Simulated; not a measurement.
LuAu: reading a single point

```yaml
crystal:
  lattice:
    - [3.45751, 0.00000, 0.00000]
    - [0.00000, 3.45751, 0.00000]
    - [0.00000, 0.00000, 3.45751]
  atoms:
    - { symbol: Lu, position: [0.50000, 0.50000, 0.50000] }
    - { symbol: Au, position: [0.00000, 0.00000, 0.00000] }
```

Level: r2SCAN, no spin polarisation; 500 eV; 10×10×10 Γ-centred mesh; fermi-dirac occupations (width 0.0137 eV); the program, fixed geometry.

Problem. What does the stress say?

Solution. The pressure is 4.7 GPa (compression positive), so with the atoms held at these fractions the cell would first expand.

Problem. What do density and ELF say about some of the short contacts?

Solution. Lu–Au at 2.99 Å: least valence density 0.21 e/Å³ and ELF 0.19 there. Lu–Lu at 3.46 Å: least valence density 0.09 e/Å³ and ELF 0.09 there. Au–Au at 3.46 Å: least valence density 0.17 e/Å³ and ELF 0.27 there. Both are smooth PAW fields, read partly inside the augmentation spheres.

Problem. Is there a gap?

Solution. It is a metal, with about 0.91 states/eV a cell as the mean within 0.25 eV of the Fermi level, mostly Lu d (60 %).

Problem. What is the formation energy?

Solution. -0.92 eV an atom against the elements' usual phases (free molecules for gases, crystals otherwise, with no correction for O₂ or N₂), so it is bound against them; other compounds may still compete. Relaxing would lower it.

Problem. How is the charge shared?

Solution. Bader charges in e: Lu +1.67, Au -1.67. In the mean Lu gives up most and Au takes most.

Origin: a known structure type with other elements, at an estimated volume, so it need not be a known compound.

The run behind this (2 atoms in its input) took 20 s (wall time) on one thread (processor not recorded). The program was a development build.
